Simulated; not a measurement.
An input:

```yaml
crystal:
  lattice:
    - [3.6839024838, 0.0, 0.0]
    - [-1.8419512419, 3.1903531361, 0.0]
    - [0.0, 0.0, 6.0464736261]
  atoms:
    - { symbol: Yb, position: [0.3333333333, 0.6666666667, 0.25] }
    - { symbol: Yb, position: [0.6666666667, 0.3333333333, 0.75] }
hamiltonian:
  xc: pbe
  pseudopotentials:
    kind: paw
    paw:
      Yb: "pseudopotentials/Yb.paw"
basis:
  ecutwfc: 420
  fft_grid_basis: typed
kpoints:
  mp_grid: { grid: [16, 16, 9], shift: [0, 0, 0] }
magnetization:
  spin_polarized: false
scf:
  occupations: { method: fermi_dirac, width: 0.1 }
```

Output

```
band count auto-derived: 30 (N_el = 48.0; filled up to band 24; 29 by the electrons, moments and atoms)
Engine: dft, x86_64-unknown-linux-gnu
Pseudopotentials: kind: paw
Pseudopotential: Yb, paw, valence charge 24, recommended cutoff 420 eV (normal) 
Functional definition: PBE
  parameter kappa = 0.804
  parameter beta = 0.06672455060314922
  exchange = pbe_x(kappa = kappa, mu = beta*pi^2/3)
  correlation = pbe_c(beta = beta)
Crystal: 2 atoms, lattice volume = 71.064 Å³
Basis set: ecut = 420 eV, 1389 PW (Γ)
Bands: 30, of which v1, the nominal top of the filled ones, is band 24 counted from 1 (23 counted from 0)
Symmetry: 24 space group operations
Space group: P63/mmc (ITA 194), of the structure as read, at distance tolerance 4.1e-5 Å
k-points: 150 of 2304
Non-local potential: Yb, projectors of the file, l = 0: 3, l = 1: 2, l = 2: 2, l = 3: 3
PAW form: soft (Blöchl's): semilocal exchange-correlation on the pseudo side does not see the compensation charge
PAW one-centre angular grid: Yb, 590 points (default); XC on 64 Gauss nodes
Initial density: superposition of atomic densities (neutral atoms: chi_scale 0, normalization atom), corrected by the library's trained network
Initial wavefunctions: pseudopotential atomic-orbital guess
Functional: x = pbe(κ = 0.804, μ = 0.2195149727645171), c = pbe(β = 0.06672455060314922)
SCF iter   1: F=—  HF=-27590.132758 eV  |F-HF|=—  |Δ(HF+E_count)|=         —  Δρ=2.23e-3  dr2=3.37e-3  ethr=1.77e-3  ⟨swp⟩=5.5  Hψ=17023  notcnv=0
SCF iter   2: F=—  HF=-27590.119808 eV  |F-HF|=—  |Δ(HF+E_count)|=   1.29e-2  Δρ=1.70e-3  dr2=2.07e-3  ethr=7.02e-6  ⟨swp⟩=2.8  Hψ=9691  notcnv=0
SCF iter   3: F=—  HF=-27590.117830 eV  |F-HF|=—  |Δ(HF+E_count)|=   1.98e-3  Δρ=5.57e-4  dr2=3.06e-4  ethr=4.31e-6  ⟨swp⟩=1.0  Hψ=4500  notcnv=0
SCF iter   4: F=—  HF=-27590.117518 eV  |F-HF|=—  |Δ(HF+E_count)|=   3.12e-4  Δρ=2.21e-4  dr2=4.80e-5  ethr=6.37e-7  ⟨swp⟩=2.6  Hψ=8090  notcnv=0
SCF iter   5: F=—  HF=-27590.117514 eV  |F-HF|=—  |Δ(HF+E_count)|=   4.26e-6  Δρ=8.38e-5  dr2=4.85e-6  ethr=9.99e-8  ⟨swp⟩=1.8  Hψ=5376  notcnv=0
SCF iter   6: F=—  HF=-27590.117513 eV  |F-HF|=—  |Δ(HF+E_count)|=   9.87e-7  Δρ=1.45e-5  dr2=2.32e-7  ethr=1.01e-8  ⟨swp⟩=2.3  Hψ=7605  notcnv=0
SCF iter   7: F=-27590.117513 eV  HF=-27590.117513 eV  |F-HF|=2.70e-8  |Δ(HF+E_count)|=   1.52e-7  Δρ=7.04e-6  dr2=1.68e-8  ethr=2.08e-10  ⟨swp⟩=3.8  Hψ=13720  notcnv=0
SCF 1 converged in 7 iterations: F = -27590.117513 eV  dr2 = 1.68e-8
SCF converged after 7 iterations
Free energy (F): -27590.117513 eV
Harris-Foulkes:  -27590.117513 eV  (|F-HF|=2.70e-8)
Internal energy: -27589.933943 eV  (E = F + TS)
E sigma→0 (E₀):  -27590.025728 eV
Entropy (-TS):   -0.183569 eV (-91.785 meV/atom)
Fermi energy:    10.788776 eV
--- Per-component energies (eV) ---
  E_band       = 0.769691
  E_kinetic    = 708.640427
  E_local      = -12518.783938  (includes V_loc(G=0)·N_el)
  E_nonlocal   = 1097.534391
  E_hartree    = 5441.593984
  E_xc         = -326.265834
  E_vxc        = -406.197649  (∫ρ·V_xc dr)
  E_paw        = -14706.083823  (= ΣΔE_a)
  E_vpaw       = 236.401953  (= ΣTr[D̂ρ^β])
  E_aug_tail   = 0.000005  (compensation charges beyond the density's cutoff)
  E_ewald      = -7286.569154
  E_smearing   = -0.183569  (= −TS)
  E_closure    = 0.000000  (closes the sum)
  Σ components = -27590.117513   (vs F -27590.117513, Δ=0.00e0)
```

The run behind this (2 atoms in its input) took 21 s on one thread (processor not recorded). The program was a development build.
